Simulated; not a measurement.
**Electroresistance of TiC/SiC/HfB2**

Aim: does the conductance of TiC/SiC/HfB2 change when the barrier's polarity is reversed? The lower electrode is TiC rock salt(111), the upper one HfB2 AlB2(0001); the barrier is SiC zinc blende(111) (whole bilayers). In the first transport cell, after relaxation, the nearest pair of electrode and barrier is Ti–C at 2.11 Å, along the normal, at the lower face and B–Si at 2.68 Å, at a slant, too long for a bond, at the upper one. A gap without bonds adds to the barrier. All share a net of side 3.062 Å, which strains the lower electrode by +0.0 %, the upper one by -2.8 % and the barrier by -1.1 %, against typed lattice constants near PBE's. The first steps treat the bulk electrodes alone.

Program: an electronic-structure code. Level of theory: PBE DFT, plane waves, PAW files, in the first sound run; inputs show where later runs differ. Results are calculated unless marked as measured.

**1. Starting point**

Symmetry: Fm-3m, No. 225, cubic system. Conventional cell: a = 4.330 Å, b = 4.330 Å, c = 4.330 Å, α = 90.00°, β = 90.00°, γ = 90.00°. Nearest to Ti lie 6 C at 2.17 Å. C has 6 Ti at 2.17 Å nearest. Farther neighbours are not listed.

**2. Layer spacing of the electrode, 6 atoms, electrode TiC rock salt(111)**

The electrode is held to the junction's net and relaxed along the normal; its spacing is used for the ideal lead layers.

File input.yaml:

```yaml
crystal:
  lattice:
    - [3.062, 0.0, 0.0]
    - [-1.531, 2.6517697864, 0.0]
    - [0.0, 0.0, 7.4993896798]
  atoms:
    - { symbol: Ti, position: [0.0, 0.0, 0.0] }
    - { symbol: C, position: [0.3333333333, 0.6666666667, 0.1666666667] }
    - { symbol: Ti, position: [0.6666666667, 0.3333333333, 0.3333333333] }
    - { symbol: C, position: [0.0, 0.0, 0.5] }
    - { symbol: Ti, position: [0.3333333333, 0.6666666667, 0.6666666667] }
    - { symbol: C, position: [0.6666666667, 0.3333333333, 0.8333333333] }
kpoints:
  mp_grid: { grid: [12, 12, 4] }
scf:
  occupations: { method: fermi_dirac, width: 0.1 }
  max_iter: 150
hamiltonian:
  xc: pbe
relax:
  f_tol: 0.01
  max_steps: 40
  cell: { fix: [a, b, angles] }
```

Started as:

```console
$ dft run input.yaml --threads 4 --pin off --max-ram 12288MiB --backend cpu --events-out ev --progress --plain --runs-dir out
```

Numbers of over 12 decimals in the logs are rounded to 6 here.

Log:

```text
Engine: dft, aarch64-unknown-linux-gnu
Pseudopotentials: kind: paw
Pseudopotential: Ti, paw, valence charge 12, recommended cutoff 420 eV (normal), Ti.paw
Pseudopotential: C, paw, valence charge 4, recommended cutoff 420 eV (normal), C.paw
Functional definition: PBE
  parameter kappa = 0.804
  parameter beta = 0.066725
  exchange = pbe_x(kappa = kappa, mu = beta*pi^2/3)
  correlation = pbe_c(beta = beta)
Crystal: 6 atoms, lattice volume = 60.893 Å³
Basis set: ecut = 420 eV, 1213 PW (Γ), exchange–correlation on 48×48×108 points (8 copies of the dense FFT grid, shifted against one another)
Bands: 30, of which v1, the nominal top of the filled ones, is band 24 counted from 1 (23 counted from 0)
Symmetry: 36 space group operations
Space group: R-3m (ITA 166), of the structure as read, at distance tolerance 3.9e-5 Å
k-points: 69 of 576
Non-local potential: Ti, projectors of the file, l = 0: 3, l = 1: 2, l = 2: 3, l = 3: 1
Non-local potential: C, projectors of the file, l = 0: 2, l = 1: 2, l = 2: 1
PAW form: soft (Blöchl's): semilocal exchange-correlation on the pseudo side does not see the compensation charge
PAW one-centre angular grid: Ti, 590 points (default); XC on 64 Gauss nodes
PAW one-centre angular grid: C, 110 points (default); XC on 64 Gauss nodes
Initial density: superposition of atomic densities (neutral atoms: chi_scale 0, normalization atom), corrected by the library's trained network
Initial wavefunctions: pseudopotential atomic-orbital guess
Functional: x = pbe(κ = 0.804, μ = 0.219515), c = pbe(β = 0.066725)
SCF iter   1: F=—  HF=-8256.832055 eV  |F-HF|=—  |Δ(HF+E_count)|=         —  Δρ=3.69e-3  dr2=5.80e-3  ethr=1.77e-3  ⟨swp⟩=4.0  Hψ=7763  notcnv=0
preconditioner: auto → Kerker (q_TF=auto, 2.622 Å⁻¹)  [metal: Δε(μ)=0.066 eV  Ē_g=6.767 eV  σ=0.100 eV  W_gap=0.16  n_scr=24 (ndim 8)  ℏωp=23.3 eV  f_vac=0.000  D(μ)=0.86/eV (n_scr^D=2)]
SCF iter   2: F=—  HF=-8256.830900 eV  |F-HF|=—  |Δ(HF+E_count)|=   1.16e-3  Δρ=1.75e-3  dr2=8.55e-4  ethr=1.21e-5  ⟨swp⟩=2.2  Hψ=3172  notcnv=0
SCF iter   3: F=—  HF=-8256.830935 eV  |F-HF|=—  |Δ(HF+E_count)|=   3.52e-5  Δρ=9.80e-4  dr2=2.86e-4  ethr=1.78e-6  ⟨swp⟩=2.2  Hψ=2553  notcnv=0
SCF iter   4: F=—  HF=-8256.830943 eV  |F-HF|=—  |Δ(HF+E_count)|=   7.57e-6  Δρ=1.25e-4  dr2=7.40e-6  ethr=5.96e-7  ⟨swp⟩=2.2  Hψ=2594  notcnv=0
SCF iter   5: F=—  HF=-8256.830860 eV  |F-HF|=—  |Δ(HF+E_count)|=   8.28e-5  Δρ=2.34e-5  dr2=1.96e-7  ethr=1.54e-8  ⟨swp⟩=2.0  Hψ=2896  notcnv=0
SCF iter   6: F=-8256.830860 eV  HF=-8256.830860 eV  |F-HF|=1.14e-9  |Δ(HF+E_count)|=  1.67e-10  Δρ=7.27e-6  dr2=2.13e-8  ethr=2.08e-10  ⟨swp⟩=4.0  Hψ=6108  notcnv=0
SCF 1 converged in 6 iterations: F = -8256.830860 eV  dr2 = 2.13e-8
  greatest PAW one-centre occupation: 0.999 electrons in one spin orbital (limit 2), on the Ti atom at site 4 (counted from 0), in its partial waves of l = 0
relax step   1: F+E_penalty+E_count = -8256.83085981 eV  Δ(F+E_penalty+E_count) = +0.000e0 eV  max|allowed force component| = 1.468e-25 eV/Å  Δτ_max = 0.0000 Å  P = +0.525 GPa  Ω = 60.893 Å³  fix = [a, b, alpha, beta, gamma]  reactions: a +0.508, b +0.508 GPa  (6 SCF iters, dr2 threshold 1.00e-7 eV, accepted)
Crystal: 6 atoms, lattice volume = 60.982 Å³
Initial density: handed on by an earlier stage of this run
Initial wavefunctions: those handed on with the density
iter 1 solved again at ethr=2.33e-7 eV; its pass at ethr=3.10e-3 eV (dr2=1.12e-4 eV) is discarded
SCF iter   1: F=—  HF=-8256.830909 eV  |F-HF|=—  |Δ(HF+E_count)|=         —  Δρ=3.70e-4  dr2=1.02e-4  ethr=2.33e-7  ⟨swp⟩=2.0  Hψ=10238  notcnv=0
preconditioner: auto → Kerker (q_TF=auto, 2.622 Å⁻¹)  [metal: Δε(μ)=0.059 eV  Ē_g=6.778 eV  σ=0.100 eV  W_gap=0.15  n_scr=24 (ndim 8)  ℏωp=23.3 eV  f_vac=0.000  D(μ)=0.85/eV (n_scr^D=2)]
SCF iter   2: F=—  HF=-8256.830823 eV  |F-HF|=—  |Δ(HF+E_count)|=   8.62e-5  Δρ=1.25e-4  dr2=6.32e-6  ethr=2.12e-7  ⟨swp⟩=2.0  Hψ=2903  notcnv=0
SCF iter   3: F=—  HF=-8256.830822 eV  |F-HF|=—  |Δ(HF+E_count)|=   8.08e-7  Δρ=6.08e-5  dr2=1.51e-6  ethr=1.25e-9  ⟨swp⟩=4.2  Hψ=6457  notcnv=0
SCF iter   4: F=-8256.830822 eV  HF=-8256.830822 eV  |F-HF|=3.11e-8  |Δ(HF+E_count)|=   1.62e-7  Δρ=1.38e-5  dr2=8.71e-8  ethr=1.25e-9  ⟨swp⟩=4.0  Hψ=6146  notcnv=0
SCF 2 converged in 4 iterations: F = -8256.830822 eV  dr2 = 8.71e-8
relax step   2: F+E_penalty+E_count = -8256.83082230 eV  Δ(F+E_penalty+E_count) = +3.750e-5 eV  max|allowed force component| = 1.634e-26 eV/Å  Δτ_max = 0.0000 Å  P = +0.152 GPa  Ω = 60.982 Å³  energy of the carried Pulay correction = -1.518e-4 eV  fix = [a, b, alpha, beta, gamma]  reactions: a +0.302, b +0.302 GPa  (4 SCF iters, dr2 threshold 6.00e-7 eV, accepted)
Crystal: 6 atoms, lattice volume = 60.964 Å³
iter 1 solved again at ethr=1.01e-8 eV; its pass at ethr=3.10e-3 eV (dr2=4.84e-6 eV) is discarded
SCF iter   1: F=—  HF=-8256.830932 eV  |F-HF|=—  |Δ(HF+E_count)|=         —  Δρ=7.69e-5  dr2=4.43e-6  ethr=1.01e-8  ⟨swp⟩=2.0  Hψ=10230  notcnv=0
preconditioner: auto → Kerker (q_TF=auto, 2.622 Å⁻¹)  [metal: Δε(μ)=0.056 eV  Ē_g=6.783 eV  σ=0.100 eV  W_gap=0.14  n_scr=24 (ndim 8)  ℏωp=23.3 eV  f_vac=0.000  D(μ)=0.84/eV (n_scr^D=2)]
SCF iter   2: F=—  HF=-8256.830863 eV  |F-HF|=—  |Δ(HF+E_count)|=   6.90e-5  Δρ=2.17e-5  dr2=1.93e-7  ethr=9.22e-9  ⟨swp⟩=2.0  Hψ=2905  notcnv=0
SCF iter   3: F=-8256.830863 eV  HF=-8256.830863 eV  |F-HF|=5.09e-9  |Δ(HF+E_count)|=   2.71e-8  Δρ=8.98e-6  dr2=2.54e-8  ethr=1.15e-10  ⟨swp⟩=4.1  Hψ=6218  notcnv=0
SCF 3 converged in 3 iterations: F = -8256.830863 eV  dr2 = 2.54e-8
relax step   3: F+E_penalty+E_count = -8256.83086300 eV  Δ(F+E_penalty+E_count) = -4.069e-5 eV  max|allowed force component| = 1.361e-26 eV/Å  Δτ_max = 0.0000 Å  P = +0.230 GPa  Ω = 60.964 Å³  energy of the carried Pulay correction = -1.199e-4 eV  fix = [a, b, alpha, beta, gamma]  reactions: a +0.345, b +0.345 GPa  (3 SCF iters, dr2 threshold 5.53e-8 eV, accepted)
Initial wavefunctions: pseudopotential atomic-orbital guess (no wavefunctions were taken with the density)
iter 1 solved again at ethr=3.11e-8 eV; its pass at ethr=3.10e-3 eV (dr2=1.49e-5 eV) is discarded
SCF iter   1: F=—  HF=-8256.831073 eV  |F-HF|=—  |Δ(HF+E_count)|=         —  Δρ=1.24e-5  dr2=3.64e-8  ethr=3.11e-8  ⟨swp⟩=3.2  Hψ=12256  notcnv=0
preconditioner: auto → Kerker (q_TF=auto, 2.622 Å⁻¹)  [metal: Δε(μ)=0.056 eV  Ē_g=6.782 eV  σ=0.100 eV  W_gap=0.14  n_scr=24 (ndim 8)  ℏωp=23.3 eV  f_vac=0.000  D(μ)=0.85/eV (n_scr^D=2)]
SCF iter   2: F=—  HF=-8256.831004 eV  |F-HF|=—  |Δ(HF+E_count)|=   6.83e-5  Δρ=6.66e-6  dr2=9.76e-9  ethr=7.57e-11  ⟨swp⟩=2.4  Hψ=3500  notcnv=0
SCF iter   3: F=—  HF=-8256.831004 eV  |F-HF|=—  |Δ(HF+E_count)|=   5.20e-9  Δρ=2.27e-6  dr2=3.33e-9  ethr=2.03e-11  ⟨swp⟩=2.0  Hψ=3482  notcnv=0
SCF iter   4: F=—  HF=-8256.831004 eV  |F-HF|=—  |Δ(HF+E_count)|=  6.06e-10  Δρ=4.35e-7  dr2=6.06e-11  ethr=6.94e-12  ⟨swp⟩=2.0  Hψ=2835  notcnv=0
SCF iter   5: F=-8256.831004 eV  HF=-8256.831004 eV  |F-HF|=5.46e-12  |Δ(HF+E_count)|=  1.64e-11  Δρ=9.77e-8  dr2=5.80e-12  ethr=1.00e-12  ⟨swp⟩=4.0  Hψ=6078  notcnv=0
SCF 4 converged in 5 iterations: F = -8256.831004 eV  dr2 = 5.80e-12
relax step   4: F+E_penalty+E_count = -8256.83100449 eV  Δ(F+E_penalty+E_count) = -1.415e-4 eV  max|allowed force component| = 2.386e-27 eV/Å  Δτ_max = 0.0000 Å  P = +0.232 GPa  Ω = 60.964 Å³  fix = [a, b, alpha, beta, gamma]  reactions: a +0.346, b +0.346 GPa  stress off target by 4.31e-3 GPa on what of the cell is left free  SCF on the basis re-selected at this cell (its energy is not comparable with the rows above)  (5 SCF iters)
basis re-selected at this cell: Δ(F+E_penalty+E_count) = -1.415e-4 eV, ΔP = +0.003 GPa vs the last step (what re-selecting the basis moved, of the pressure what is left beyond the Pulay correction that the steps carried, after the strain that the cell walked since its last selection, with what the two solves' SCF thresholds leave and, on support functions, any second-order correction that the steps lacked; it is no m [...]
SCF converged after 5 iterations
Free energy (F): -8256.831004 eV
Harris-Foulkes:  -8256.831004 eV  (|F-HF|=5.46e-12)
Internal energy: -8256.801707 eV  (E = F + TS)
E sigma→0 (E₀):  -8256.816356 eV
Entropy (-TS):   -0.029297 eV (-4.883 meV/atom)
Fermi energy:    14.701900 eV
--- Per-component energies (eV) ---
  E_band       = -332.972385
  E_kinetic    = 1086.965403
  E_local      = -2326.647318  (includes V_loc(G=0)·N_el)
  E_nonlocal   = 95.876219
  E_hartree    = 944.391365
  E_xc         = -442.252246
  E_vxc        = -552.292131  (∫ρ·V_xc dr)
  E_paw        = -3435.707672  (= ΣΔE_a)
  E_vpaw       = -525.657776  (= ΣTr[D̂ρ^β])
  E_aug_tail   = 0.000452  (compensation charges beyond the density's cutoff)
  E_ewald      = -4179.427910
  E_smearing   = -0.029297  (= −TS)
  E_closure    = 0.000000  (closes the sum)
  Σ components = -8256.831004   (vs F -8256.831004, Δ=0.00e0)
--- Forces (eV/Å), atoms counted from 1 ---
  atom   1  Ti     0.00000000     0.00000000     0.00000000
  atom   2  C      0.00000000     0.00000000     0.00000000
  atom   3  Ti     0.00000000     0.00000000     0.00000000
  atom   4  C      0.00000000     0.00000000     0.00000000
  atom   5  Ti     0.00000000     0.00000000     0.00000000
  atom   6  C      0.00000000    -0.00000000    -0.00000000
  max |Σ_I F_I| component: 3.47e-27 eV/Å
--- Stress (GPa, compression-positive) ---
        0.346089      -0.000000      -0.000000
        0.000000       0.346089      -0.000000
        0.000000      -0.000000       0.004314
  P = ⅓ Tr σ = 0.2322 GPa (2.322 kbar)
--- Relaxed structure (3 steps of the walk, 3 accepted, 1 SCFs on fresh bases) ---
  F+E_penalty+E_count = -8256.83100449 eV   max|allowed force component| = 2.386e-27 eV/Å   (the final SCF, on the basis selected at the relaxed cell)
  cell:  # Å, volume = 60.9636 Å³
    - [3.062000, 0, 0]
    - [-1.531000, 2.651770, 0]
    - [0, 0, 7.508098]
  atoms:
    - { symbol: Ti, position: [0, 0, 0] }
    - { symbol: C, position: [0.333333, 0.666667, 0.166667] }
    - { symbol: Ti, position: [0.666667, 0.333333, 0.333333] }
    - { symbol: C, position: [0, 0, 0.500000] }
    - { symbol: Ti, position: [0.333333, 0.666667, 0.666667] }
    - { symbol: C, position: [0.666667, 0.333333, 0.833333] }
```

Wall time 4.6 s (4 threads of Arm Neoverse V2, shared host); peak memory 0.6 GiB; 17 s of CPU time.

The steps of the relaxation:

```
step  energy less that of the first step (eV)  largest force component (eV/Å)  pressure (GPa)  volume (Å³)
   1                                   0.0000                          0.0000            0.52        60.89
   2                                   0.0000                          0.0000            0.15        60.98
   3                                   0.0000                          0.0000            0.23        60.96
  4*                                  -0.0001                          0.0000            0.23        60.96
```

Relaxation steps marked * repeat the geometry before them on a plane-wave basis chosen anew for their cell, so energy and pressure can jump there.

Forces are held to the 36 operations that the run works with; a distortion that breaks them can't arise in this run.

```
     cell as run  before  after  change
           a (Å)   3.062  3.062  +0.0 %
           b (Å)   3.062  3.062  +0.0 %
           c (Å)   7.499  7.508  +0.1 %
volume (Å³/atom)   10.15  10.16  +0.1 %
```

Final coordinates:

```xyz
6
Lattice="3.0620 0.0000 0.0000 -1.5310 2.6518 0.0000 0.0000 0.0000 7.5081" Properties=species:S:1:pos:R:3 pbc="T T T"
Ti    0.0000    0.0000    0.0000
C     0.0000    1.7678    1.2513
Ti    1.5310    0.8839    2.5027
C     0.0000    0.0000    3.7540
Ti    0.0000    1.7678    5.0054
C     1.5310    0.8839    6.2567
```

This step gave:

```yaml
free_energy: -8256.8310 eV
fermi_energy: 14.70 eV
pressure: 0.2322 GPa
```

**3. Layer spacing of the electrode, 3 atoms, electrode HfB2 AlB2(0001)**

System of this step: HfB2. Symmetry: P6/mmm, No. 191, hexagonal system. Conventional cell: a = 3.062 Å, b = 3.062 Å, c = 3.558 Å, α = 90.00°, β = 90.00°, γ = 120.00°. Nearest to Hf lie 12 B at 2.51 Å. B has 3 B at 1.77 Å and 6 Hf at 2.51 Å nearest. Farther neighbours are not listed.

The electrode is held to the junction's net and relaxed along the normal; its spacing is used for the ideal lead layers.

input.yaml, the sections that differ from step 2:

```yaml
crystal:
  lattice:
    - [3.062, 0.0, 0.0]
    - [-1.531, 2.6517697864, 0.0]
    - [0.0, 0.0, 3.5582488889]
  atoms:
    - { symbol: Hf, position: [0.0, 0.0, 0.0] }
    - { symbol: B, position: [0.3333333333, 0.6666666667, 0.5] }
    - { symbol: B, position: [0.6666666667, 0.3333333333, 0.5] }
kpoints:
  mp_grid: { grid: [12, 12, 9] }
# scf, hamiltonian, relax: as in step 2
```

Log:

```text
[...]
Crystal: 3 atoms, lattice volume = 28.892 Å³
Basis set: ecut = 420 eV, 563 PW (Γ), exchange–correlation on 48×48×48 points (8 copies of the dense FFT grid, shifted against one another)
Bands: 20, of which v1, the nominal top of the filled ones, is band 16 counted from 1 (15 counted from 0)
Symmetry: 24 space group operations
[...]
k-points: 95 of 1296
[...]
SCF iter   1: F=—  HF=-16036.137894 eV  |F-HF|=—  |Δ(HF+E_count)|=         —  Δρ=1.92e-3  dr2=7.07e-4  ethr=1.77e-3  ⟨swp⟩=4.4  Hψ=7477  notcnv=0
[...]
SCF iter   6: F=-16036.137685 eV  HF=-16036.137685 eV  |F-HF|=2.40e-10  |Δ(HF+E_count)|=   1.50e-8  Δρ=6.15e-6  dr2=4.00e-9  ethr=1.85e-10  ⟨swp⟩=2.7  Hψ=7346  notcnv=0
SCF 1 converged in 6 iterations: F = -16036.137685 eV  dr2 = 4.00e-9
[...]
relax step   1: F+E_penalty+E_count = -16036.13768469 eV  Δ(F+E_penalty+E_count) = +0.000e0 eV  max|allowed force component| = 2.714e-16 eV/Å  Δτ_max = 0.0000 Å  P = +10.192 GPa  Ω = 28.892 Å³  fix = [a, b, alpha, beta, gamma]  reactions: a +16.657, b +16.657 GPa  (6 SCF iters, dr2 threshold 1.00e-7 eV, accepted)
Crystal: 3 atoms, lattice volume = 28.623 Å³
[...]
SCF iter   5: F=-16036.138864 eV  HF=-16036.138864 eV  |F-HF|=5.73e-9  |Δ(HF+E_count)|=   1.77e-7  Δρ=1.46e-5  dr2=1.55e-8  ethr=9.37e-10  ⟨swp⟩=4.5  Hψ=7080  notcnv=0
SCF 2 converged in 5 iterations: F = -16036.138864 eV  dr2 = 1.55e-8
relax step   2: F+E_penalty+E_count = -16036.13886351 eV  Δ(F+E_penalty+E_count) = -1.179e-3 eV  max|allowed force component| = 6.168e-17 eV/Å  Δτ_max = 0.0000 Å  P = +12.603 GPa  Ω = 28.623 Å³  energy of the carried Pulay correction = +3.073e-4 eV  fix = [a, b, alpha, beta, gamma]  reactions: a +18.032, b +18.032 GPa  (5 SCF iters, dr2 threshold 3.00e-7 eV, accepted)
Crystal: 3 atoms, lattice volume = 28.728 Å³
[...]
SCF iter   4: F=-16036.139301 eV  HF=-16036.139301 eV  |F-HF|=9.93e-8  |Δ(HF+E_count)|=   7.46e-8  Δρ=2.81e-5  dr2=1.13e-7  ethr=9.37e-10  ⟨swp⟩=4.4  Hψ=7014  notcnv=0
SCF 3 converged in 4 iterations: F = -16036.139301 eV  dr2 = 1.13e-7
relax step   3: F+E_penalty+E_count = -16036.13930072 eV  Δ(F+E_penalty+E_count) = -4.372e-4 eV  max|allowed force component| = 3.084e-17 eV/Å  Δτ_max = 0.0000 Å  P = +11.647 GPa  Ω = 28.728 Å³  energy of the carried Pulay correction = +1.872e-4 eV  fix = [a, b, alpha, beta, gamma]  reactions: a +17.487, b +17.487 GPa  (4 SCF iters, dr2 threshold 3.00e-7 eV, accepted)
[...]
SCF iter   6: F=-16036.139126 eV  HF=-16036.139126 eV  |F-HF|=1.82e-12  |Δ(HF+E_count)|=  1.27e-11  Δρ=8.76e-8  dr2=1.43e-12  ethr=1.00e-12  ⟨swp⟩=5.1  Hψ=8251  notcnv=0
SCF 4 converged in 6 iterations: F = -16036.139126 eV  dr2 = 1.43e-12
relax step   4: F+E_penalty+E_count = -16036.13912627 eV  Δ(F+E_penalty+E_count) = +1.745e-4 eV  max|allowed force component| = 7.401e-17 eV/Å  Δτ_max = 0.0000 Å  P = +11.640 GPa  Ω = 28.728 Å³  fix = [a, b, alpha, beta, gamma]  reactions: a +17.483, b +17.483 GPa  stress off target by 4.54e-2 GPa on what of the cell is left free  SCF on the basis re-selected at this cell (its energy is not comparable with the rows above)  (6 SCF iters)
basis re-selected at this cell: Δ(F+E_penalty+E_count) = +1.745e-4 eV, ΔP = -0.007 GPa vs the last step (what re-selecting the basis moved, of the pressure what is left beyond the Pulay correction that the steps carried, after the strain that the cell walked since its last selection, with what the two solves' SCF thresholds leave and, on support functions, any second-order correction that the steps lacked; it is no m [...]
SCF converged after 6 iterations
Free energy (F): -16036.139126 eV
[...]
Internal energy: -16036.131320 eV  (E = F + TS)
E sigma→0 (E₀):  -16036.135223 eV
Entropy (-TS):   -0.007806 eV (-2.602 meV/atom)
Fermi energy:    21.282530 eV
[...]
--- Stress (GPa, compression-positive) ---
       17.483319      -0.000000      -0.000000
        0.000000      17.483319      -0.000000
       -0.000000      -0.000000      -0.045409
  P = ⅓ Tr σ = 11.6404 GPa (116.404 kbar)
--- Relaxed structure (3 steps of the walk, 3 accepted, 1 SCFs on fresh bases) ---
[...]
cell:  # Å, volume = 28.7277 Å³
    - [3.062000, 0, 0]
    - [-1.531000, 2.651770, 0]
    - [0, 0, 3.538018]
  atoms:
    - { symbol: Hf, position: [0, 0, 0] }
    - { symbol: B, position: [0.333333, 0.666667, 0.500000] }
    - { symbol: B, position: [0.666667, 0.333333, 0.500000] }
```

It took 2.5 s on 4 threads; peak memory 0.52 GiB.

The steps of the relaxation:

```
step  energy less that of the first step (eV)  largest force component (eV/Å)  pressure (GPa)  volume (Å³)
   1                                   0.0000                          0.0000           10.19        28.89
   2                                  -0.0012                          0.0000           12.60        28.62
   3                                  -0.0016                          0.0000           11.65        28.73
  4*                                  -0.0014                          0.0000           11.64        28.73
```

Relaxation steps marked * repeat the geometry before them on a plane-wave basis chosen anew for their cell, so energy and pressure can jump there.

The run keeps the 24 symmetry operations that it works with, so distortions that break them were not tested.

```
conventional cell, symmetrised  before  after  change
                         a (Å)   3.062  3.062  +0.0 %
                         b (Å)   3.062  3.062  +0.0 %
                         c (Å)   3.558  3.538  -0.6 %
              volume (Å³/atom)    9.63   9.58  -0.6 %
```

Final coordinates:

```xyz
3
Lattice="3.0620 0.0000 0.0000 -1.5310 2.6518 0.0000 0.0000 0.0000 3.5380" Properties=species:S:1:pos:R:3 pbc="T T T"
Hf    0.0000    0.0000    0.0000
B     0.0000    1.7678    1.7690
B     1.5310    0.8839    1.7690
```

This step gave:

- free energy: -16036.1391 eV
- Fermi energy: 21.28 eV
- pressure: 11.64 GPa

The cell shrank by 0.6 % in volume.

(Continued in part 2 of 7.)

[Logs are printed without paths, hosts, clocks, repeated set-up lines and the standing remarks that a program may print on its own settings, such as how far it seeks lower states.]

[Hosts, paths, dates, database ids (printed as entryN), source tags and the programs' standing remarks are cut or masked in the printed files.]
